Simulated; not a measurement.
**ZnSe: sound and stiffness along [100], [110] and [111]**

Method: DFT HSE06, scalar-relativistic, plane waves, PAW. Plane waves to 420 eV; Γ-centred k mesh 6×6×6; fixed occupations. No spin polarisation.

The cell is fixed (symmetry leaves no force on the atoms) and stands under 0.0 GPa:
Space group F-43m (No. 216). a = 5.701 Å, b = 5.701 Å, c = 5.701 Å, α = 90.00°, β = 90.00°, γ = 90.00°
```json
{"atom": "Zn", "site": "4a", "symmetry": "-43m", "x": "0.0000", "y": "0.0000", "z": "0.0000"}
{"atom": "Se", "site": "4d", "symmetry": "-43m", "x": "0.2500", "y": "0.2500", "z": "0.7500"}
```

The cell is the ideal cubic zincblende prototype.

With ions relaxed, on the cubic axes: C11 = 86.9, C12 = 49.9, C44 = 39.7 GPa. The density is 5.175 g/cm³.

Question: Is the crystal stable against strain, and how anisotropic is it?

Answer: Born's conditions hold: C11 + 2C12 = 186.7, C11 − C12 = 36.9 and C44 = 39.7 GPa are all positive. B = (C11 + 2C12)/3 = 62.2 GPa. The two shear moduli are C44 and C′ = (C11 − C12)/2 = 18.5 GPa, so Zener's ratio is A = C44/C′ = 2.15: the tetragonal shear C′ is the soft one, as in many fcc and bcc metals and zincblende crystals. The Cauchy pressure C12 − C44 is 10.2 GPa; it would vanish for pair forces between atoms on inversion centres at zero pressure, and a positive value is usual with metallic or many-body binding, and where atoms off inversion centres relax under shear, which lowers C44.

Question: Give the sound speeds along the three symmetry directions.

Answer: The Christoffel equation gives ρv² for each branch:
```tsv
direction	branch	ρv²	GPa	v (m/s)
[100]	L	C11	86.9	4097
[100]	T (×2)	C44	39.7	2771
[110]	L	(C11 + C12 + 2C44)/2	108.1	4571
[110]	T, u ∥ [001]	C44	39.7	2771
[110]	T, u ∥ [1-10]	(C11 − C12)/2	18.5	1889
[111]	L	(C11 + 2C12 + 4C44)/3	115.2	4719
[111]	T (×2)	(C11 − C12 + C44)/3	25.6	2222
```

In a piezoelectric crystal some branches stiffen further, which is left out.

Question: How does Young's modulus depend on direction?

Answer: Inverting gives S11 = 19.832, S12 = -7.239, S44 = 25.170 TPa⁻¹. Along a unit vector (l, m, n), 1/E = S11 − 2(S11 − S12 − S44/2)(l²m² + m²n² + n²l²), where the last bracket is 0, 1/4 and 1/3 for [100], [110] and [111]: E = 50, 79 and 98 GPa. With A > 1 the body diagonal is stiffest. For a film on (001), the biaxial modulus is C11 + C12 − 2C12²/C11 = 79 GPa and the normal strain is −2C12/C11 = -1.15 times the in-plane one.

Cost: 2 runs of about 120 core-minutes in all, on Arm Neoverse N1 (shared hosts).

The softest response is the tetragonal shear, C′ = 18.5 GPa, and it sets the slowest wave, 1889 m/s along [110] with in-plane polarisation. The reason lies in the tetrahedral network: to first order this strain leaves every Zn–Se bond length unchanged and only bends the angles, which the partly ionic sp³ bonds resist weakly. The shear governed by C44 also stretches and compresses bonds, so it costs more even after the two sublattices shift to relieve part of the strain. Pulling along [111] loads one set of bonds head-on, hence the highest Young's modulus there.

The positive Cauchy pressure is no sign of metallic bonding in this semiconductor; sublattice relaxation probably contributes to it. By symmetry, piezoelectric stiffening would raise only the [111] longitudinal branch and the [110] shear branch polarised along [001], so the slowest mode keeps its speed. The positive elastic constants establish stability against small homogeneous strains, not against short-wavelength phonons or transformation to another polytype.
